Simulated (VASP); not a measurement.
# Zn: relaxation of the cell

Zn, P6_3/mmc (no. 194), 2 atoms in the cell. PBE with D4; PAW potentials Zn (PBE set).

The cell is changed on purpose: volume scaled by 1.02.

What the run is for: cell; Relaxation passes: 3.

## Input

INCAR.step1:
```
GGA = PE ; IVDW = 13
ISMEAR = 0 ; SIGMA = 0.04
LWAVE = False ; LCHARG = False
NSW = 80 ; PREC = Accurate
LASPH = True ; LREAL = False
ALGO = Normal ; EDIFF = 1E-7
NELM = 120 ; GGA_COMPAT = False
IBRION = 2 ; ISIF = 3
EDIFFG = -0.002 ; NELMIN = 4
ENCUT = 720 ; POTIM = 0.5
```

INCAR.step4, as INCAR.step1 but for:
```
- NSW = 80
- IBRION = 2
- ISIF = 3
- EDIFFG = -0.002
- NELMIN = 4
- POTIM = 0.5
+ ISIF = 2
```

KPOINTS:
```
Automatic mesh
0
Gamma
  15 15 7
  0 0 0
```

POSCAR.step1:
```
Zn
1.0
    2.6876826345      0.0000000000      0.0000000000
   -1.3438413173      2.3276014388      0.0000000000
    0.0000000000      0.0000000000      4.9988883757
Zn
2
Direct
    0.6666666667      0.3333333333      0.7500000000
    0.3333333333      0.6666666667      0.2500000000
```

Commands (each step's output is kept before the next begins):
```
cat potpaw_PBE.64/Zn/POTCAR > POTCAR
cp INCAR.step1 INCAR
cp POSCAR.step1 POSCAR
mpirun -np 1 vasp_std > vasp.out
cp CONTCAR POSCAR
mpirun -np 1 vasp_std > vasp.out
cp CONTCAR POSCAR
mpirun -np 1 vasp_std > vasp.out
cp CONTCAR POSCAR
cp INCAR.step4 INCAR
mpirun -np 1 vasp_std > vasp.out
```

## Result

- Volume (A^3): 29.466
- Pressure left (GPa): 0.00
- Ionic steps: 10
- SCF steps in all: 109

Ionic steps (each pass sets up its plane waves anew for its first cell):

| Pass | Step | Energy (eV) | Volume (A^3/atom) | Pressure (GPa) | SCF steps |
|---|---|---|---|---|---|
| 1 | 1 | -2.83537 | 15.6362 | -5.01 | 13 |
| 1 | 2 | -2.87387 | 14.5540 | 0.57 | 10 |
| 1 | 3 | -2.87405 | 14.6184 | 0.16 | 7 |
| 1 | 4 | -2.87403 | 14.6383 | 0.03 | 7 |
| 1 | 5 | -2.87448 | 14.6587 | 0.02 | 7 |
| 1 | 6 | -2.87591 | 14.7190 | 0.00 | 8 |
| 1 | 7 | -2.87143 | 14.8359 | 0.05 | 9 |
| 1 | 8 | -2.87600 | 14.7332 | 0.01 | 9 |
| 2 | 9 | -2.87592 | 14.7332 | 0.00 | 13 |
| 3 | 10 | -2.87592 | 14.7332 | 0.00 | 13 |

The volume after each pass is 14.7332, 14.7332, 14.7332 A^3/atom.

VASP 6.6.1 took 314 s on 1 core (Intel Xeon Platinum 8488C (Sapphire Rapids)), a shared host.
